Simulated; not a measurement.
**TePd under changes of volume**

One of the cells (23.938 Å³/atom); the others are scaled copies at fixed shape and fractional positions:

```
Pd Te
1.0
     3.63109    0.00000    0.00000
     0.00000    3.63109    0.00000
     0.00000    0.00000    3.63109
Pd Te
1 1
Direct
  0.00000 0.00000 0.00000
  0.50000 0.50000 0.50000
```

Measurements of this composition are mostly on another form, of space group No. 194.

| Quantity | Value |
| --- | --- |
| Program | unnamed code |
| Functional | PBE |
| Potentials or basis | built-in PAW |
| Cutoff | 420 eV (not typed: the program's choice for these potentials) |
| k mesh | 7 × 7 × 7 |
| Occupations | fermi-dirac, width 0.05 eV |
| Spin | no spin polarisation |

| volume (Å³/atom) | energy over the lowest point (meV/atom) | pressure (GPa) |
| --- | --- | --- |
| 22.501 | 0.00 | -7.4 |
| 22.980 | 24.09 | -8.6 |
| 23.459 | 51.46 | -9.6 |
| 23.938 | 81.60 | -10.5 |
| 24.416 | ? | ? |
| 24.895 | 148.62 | -11.8 |
| 25.374 | 184.80 | -12.3 |

What does the run at 24.416 Å³/atom give?

Energy over the lowest point 114.11 meV/atom; pressure -11.2 GPa.

Worked out: A Birch-Murnaghan fit of order 3 (a polynomial in V^(-2/3)) to the other rows has no minimum within the range. It gives 114.08 meV/atom at 24.416 Å³/atom, against the run's 114.11, and -dE/dV = -11.2 GPa, against -11.2.

Energies are extrapolated to zero smearing.

Time and hardware: 7 timed runs behind this (PBE single point; inputs of 2 atoms) took 0.76 to 1.2 s of wall time each (median 0.91 s), on one thread of Intel Xeon at 2.3 GHz. Launch command: `dft run input.yaml --threads 1 --pin off --max-ram 3584MiB --backend cpu --events-out ev --progress --plain --runs-dir out`. The hosts were shared, so the times are rough. The program was a development build.
